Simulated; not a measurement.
SnOTe, SnSTe, SnSeTe: one prototype (Janus 1T monolayer), with O, S, Se on the same site. Each was relaxed with r2SCAN in a plane-wave code, and the gaps are read on those cells (d direct, i indirect). Computed values alone, no measurements; non-magnetic cells, some hypothetical.

Task: Order them by the r2SCAN gap, smallest first (an overlap counts as negative).
A. SnSeTe
B. SnSTe
C. SnOTe

Result: C (-3.04 eV), B (-0.09 eV), A (0.15 eV).

Task: And by the lattice length a, shortest first.
A. SnSTe
B. SnOTe
C. SnSeTe

Result: B (3.310 Å), A (3.897 Å), C (3.992 Å).

Spin-orbit coupling is left out, which matters wherever the heavy atoms make up the band edges.

Where bands overlap the cell is a metal at that level, and these k meshes limit energies, forces and stress.

Time and hardware: 4 of the runs behind this (inputs of 3 atoms) took 12 to 45 s of wall time each, on 2 threads of AMD EPYC 7R13 (Zen 3), plus one NVIDIA H100 GPU for 2 of the runs. The hosts were shared, and the program was a development build.
